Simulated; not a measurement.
# LuAu (CsCl type): a single-point run

Aim: a sound single-point run of LuAu (CsCl type). The structure is shown as the input types it.

Program: an electronic-structure code. Level of theory: Kohn-Sham DFT, with the functional, basis and potentials that each input names (as first typed). These are calculated values, not measurements.

1 further run of the same task is left out (set aside as unsound or not needed).

### Step 1. Starting point

It takes space group Pm-3m (No. 221, cubic). The conventional cell has a = 3.535 Å, b = 3.535 Å, c = 3.535 Å, α = 90.00°, β = 90.00°, γ = 90.00°. Lu (site symmetry m-3m) is surrounded by 8 Au at 3.06 Å. Au (site symmetry m-3m) has 8 Lu at 3.06 Å as nearest neighbours.

Coordinates:

```cif
data_structure
_symmetry_space_group_name_H-M 'P 1'
_symmetry_Int_Tables_number 1
_cell_length_a 3.5352
_cell_length_b 3.5352
_cell_length_c 3.5352
_cell_angle_alpha 90.000
_cell_angle_beta 90.000
_cell_angle_gamma 90.000
_cell_volume 44.18
loop_
_atom_site_label
_atom_site_type_symbol
_atom_site_fract_x
_atom_site_fract_y
_atom_site_fract_z
_atom_site_occupancy
Lu1 Lu 0.00000 0.00000 0.00000 1
Au1 Au 0.50000 0.50000 0.50000 1
```

### Step 2. The calculation

input.yaml reads:

```yaml
crystal:
  lattice:
    - [3.5351945587, 0.0, 0.0]
    - [0.0, 3.5351945587, 0.0]
    - [0.0, 0.0, 3.5351945587]
  atoms:
    - { symbol: Lu, position: [0.0, 0.0, 0.0] }
    - { symbol: Au, position: [0.5, 0.5, 0.5] }
basis:
  ecutwfc: 420
  ecutrho_ratio: 4
kpoints:
  mp_grid: { grid: [10, 10, 10] }
hamiltonian:
  xc: pbe
  hubbard: { sites: [{ species: Au, l: d, u_eff: 40.0 }] }
scf:
  occupations: { method: gaussian, width: 0.05 }
  max_iter: 80
output:
  forces: true
  stress: true
```

On the command line:

```
$ dft run input.yaml --threads 2 --pin off --max-ram 2662MiB --backend cpu --events-out ev --progress --plain --runs-dir out
```

What happens when this is run?

This run ends as converged, with warnings (filled band counts differ across k points). It gives a pressure of 16 GPa, which is large; a structure far from rest gives such values too, whatever the setting.

Look at the input: hamiltonian.hubbard.sites is [{species: Au, l: d, u_eff: 40.0}]. A U of this value distorts the shell's occupations and the levels near the Fermi energy.

Run again and compare: delete hamiltonian.hubbard.sites.

Of two timed runs behind this (inputs of 2 atoms), the shorter needed 2.8 s of wall time and the longer 3.8 s, on 2 threads of Arm Neoverse V1. For example: PBE single point, 2.8 s. The hosts were shared, so the times are rough. The program was a development build.
